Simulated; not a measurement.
## Structures of Sr₃Zn: which is lowest?

Plane-wave DFT with scalar-relativistic PAW potentials, cutoff 420 eV, Γ-centred meshes chosen by cell and gap, Gaussian smearing with energies taken to zero width. Every cell was relaxed (cell and atoms) in a run of its own, within the symmetry of its start. Functional: PBE.

Relaxed structures (starts from databases or built by putting these elements on another compound's sites):
A. P6_3/mmc, 8 atoms in the computed cell, a = 7.791 Å, c = 6.184 Å; sites (symmetry × multiplicity) Sr mm2 × 6, Zn -6m2 × 2; start: built
B. Pm-3n, 8 atoms in the computed cell, a = 6.985 Å; sites (symmetry × multiplicity) Sr -4m.2 × 6, Zn m-3. × 2; start: built
C. Fm-3m, 4 atoms in the computed cell, a = 8.644 Å; sites (symmetry × multiplicity) Sr -43m × 8 + m-3m × 4, Zn m-3m × 4; start: built

Q: Rank them by energy. Could pressure change the order?

A:
| structure | group | E − E(lowest) (meV/atom) | V (Å³/atom) | gap on mesh (eV) |
| --- | --- | --- | --- | --- |
| A | P6_3/mmc | 0.0 | 40.64 | 0.00 |
| C | Fm-3m | 49 | 40.37 | 0.00 |
| B | Pm-3n | 74 | 42.60 | 0.00 |

A is lowest, 49 meV/atom under C. The two lowest differ in volume by under 3 %, too little for a first-order estimate of what pressure does to that pair (other pairs aren't weighed here); with rigid cells even 3 % in favour of the higher one would need about 6 GPa. Other structures may lie lower than all of these, and vibrations aren't counted.

Run times: 3 timed runs behind this (PBE cell relaxation; inputs of 4 to 8 atoms) needed 8 to 45 s of wall time each, on one thread of AMD EPYC 9B45 (Zen 5). Launch command: `dft run input.yaml --threads 1 --pin off --max-ram 2560MiB --backend cpu --events-out ev --progress --plain --runs-dir out`. The hosts were shared with other jobs. The program was a development build.
